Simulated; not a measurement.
## BiBr3 in the ReO3-type structure

The computed numbers are results of PBE, scalar-relativistic (no spin polarisation) in a plane-wave PAW code at 420 eV, 6×6×6 k-mesh, Gaussian smearing of 0.05 eV; PAW files: the program's generated set soft_2.

```xyz
4
Lattice="5.7354 0.0000 0.0000 0.0000 5.7354 0.0000 0.0000 0.0000 5.7354" Properties=species:S:1:pos:R:3 pbc="T T T"
Bi    0.0000    0.0000    0.0000
Br    2.8677    0.0000    0.0000
Br    0.0000    0.0000    2.8677
Br    0.0000    2.8677    0.0000
```

The start was a prototype's sites filled with these elements. The Crystallography Open Database lists the compound in space groups C2/m, P21/c, so this is a trial structure. The ideal cubic cell shuts out tilts of the octahedra, which such structures often take.

The geometry was relaxed with PBE and stays fixed; the gap of the first row includes a band path, the others are on their meshes. A negative pressure means that the level wants a smaller cell.

| level | k-mesh | gap (eV) | P (GPa) | rough cost (core-min) |
| --- | --- | --- | --- | --- |
| PBE | 6×6×6 | 0.80 | 0.0 | – |
| PBE with spin–orbit coupling | 6×6×6 | 0.48 | 0.2 | 0.7 |

Q: One more run on this cell gave a gap of 1.05 eV, a pressure of -0.7 GPa. Which level was it?
A. HSE06 (4×4×4)
B. r²SCAN (6×6×6, 500 eV)
C. PBEsol (6×6×6)
D. LDA (6×6×6)

A: B.

Q: One more run on this cell gave a gap of 1.22 eV, a pressure of -0.7 GPa. Which level was it?
A. PBEsol (6×6×6)
B. HSE06 (4×4×4)
C. LDA (6×6×6)
D. r²SCAN (6×6×6, 500 eV)

A: B.

The levels offered and not asked for:
```
 level  k-mesh  gap (eV)  P (GPa)  rough cost (core-min)
   LDA   6×6×6      0.70     -2.0                    0.1
PBEsol   6×6×6      0.72     -1.2                    0.1
```

**Reading the ladder.**

To first order a pressure P at this geometry moves the equilibrium volume by ΔV/V ≈ P/B0, with B0 = 26 GPa from PBE's equation of state: PBE with spin–orbit coupling 0.15/25.9 = +0.6 %, about 47.4 Å³/atom; r²SCAN −0.69/25.9 = −2.6 %, about 45.9 Å³/atom; PBEsol −1.17/25.9 = −4.5 %, about 45.0 Å³/atom; LDA −2.02/25.9 = −7.8 %, about 43.5 Å³/atom; HSE06 −0.65/25.9 = −2.5 %, about 46.0 Å³/atom (from 47.17). These are estimates, not relaxations, and those over 6 % overshoot where the cell shrinks, since it stiffens.

The pressures rise from LDA over PBEsol to PBE. The gradient terms favour an uneven density and so weaken the binding; PBEsol's are smaller than PBE's, and LDA has none.

Spin–orbit coupling narrows the gap on the mesh by 0.32 eV: it mixes and splits the levels near the band edges, and the outer parts move into the gap.

HSE06 widens the gap from 0.80 to 1.22 eV (meshes differ): its quarter of short-range exact exchange removes part of the self-interaction that holds occupied states too high in PBE.

Semilocal functionals underestimate band gaps, commonly by a third or more.

The hybrid's mesh is coarser. The hybrid's pressure is less tightly converged. Pressures are a third of the stress tensor's trace; costs are rough, on shared cores (Arm Neoverse V2).
